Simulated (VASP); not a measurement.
# P: self-consistent run

P, sheet, 4 atoms in the cell. PBE; PAW potentials P (PBE set).

The cell is changed on purpose: last atom moved by 0.05 Å along z.

What the run is for: forces.

## Input

INCAR:
```
SYSTEM = P
  ALGO = Normal
  DIPOL = 0.5 0.5 0.499
  EDIFF = 1E-8
  EFERMI = MIDGAP
  ENCUT = 580
  GGA = PE
  GGA_COMPAT = .FALSE.
  IDIPOL = 3
  ISIF = 0
  ISMEAR = 0
  LASPH = .TRUE.
  LCHARG = .FALSE.
  LDIPOL = .TRUE.
  LREAL = .FALSE.
  LWAVE = .FALSE.
  NBANDS = 34
  NELM = 120
  PREC = Accurate
  SIGMA = 0.03
```

KPOINTS:
```
Automatic mesh
0
Gamma
  10 13 1
  0 0 0
```

POSCAR:
```
P
1.0
    4.5436355900      0.0000000000      0.0000000000
    0.0000000000     -3.2954862482      0.0000000000
    0.0000000000      0.0000000000    -18.0954456430
P
4
Direct
    0.0000000000      0.0000000000      0.4421001900
    0.1776303400      0.0000000000      0.5578998100
    0.6776303400      0.5000000000      0.4421001900
    0.5000000000      0.5000000000      0.5551366800
```

Commands:
```
cat potpaw_PBE.64/P/POTCAR > POTCAR
mpirun -np 1 vasp_std > vasp.out
```

## Result

- Gap on the mesh (eV): 0.964
- Fermi level (eV): -1.413

Levels at the zone centre (eV from the valence top there):

| 1 | 2 | 3 |
|---|---|---|
| -1.680 | 0.000 | 0.964 |

The largest force is 0.644 eV/A.

Limits: The sheet's bonds weren't relaxed.

VASP 6.6.1 took 759 s on 1 core (AMD EPYC 7R43 (Zen 3)), a shared host.
